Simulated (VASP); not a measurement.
Runs of VASP 6.6.1 on Zr2CO2. The cell holds a slab with vacuum, 5 atoms: a = 3.195 Å, b = 3.195 Å, c = 34.000 Å, α = 90.00°, β = 90.00°, γ = 120.00°. The cell was built by a generator and needn't be a form met in nature.

```csv
cell,k mesh,smearing,gap on the mesh (eV),largest force (eV/Å)
"P-3m1, 60.13 Å³/atom",9 × 9 × 1,gaussian 0.1 eV,0.55,0.03
"P-3m1, 60.13 Å³/atom",12 × 12 × 1,gaussian 0.02 eV,(a),0.03
"P-3m1, 64.74 Å³/atom",6 × 6 × 1,gaussian 0.1 eV,0.13,3.49
"P-3m1, 64.74 Å³/atom",9 × 9 × 1,gaussian 0.1 eV,0.11,3.49
```

Alike in all rows: task single point; level PBE+D3(BJ); potentials or basis VASP PAW PBE potentials, release 64 (Zr_sv, C, O); no spin polarisation; cutoff (eV) 520.

Q: Fill in the values left out.

A: (a) 0.56.

A k mesh can miss the band edges, and the runs leave out spin-orbit coupling on Zr.

Timing: 4 timed runs behind this (PBE+D3(BJ) single point; inputs of 5 atoms) needed 2.1 to 5.9 min of wall time each, on one MPI rank of Intel Xeon Platinum 8488C (Sapphire Rapids). The hosts were shared, so the times are rough.
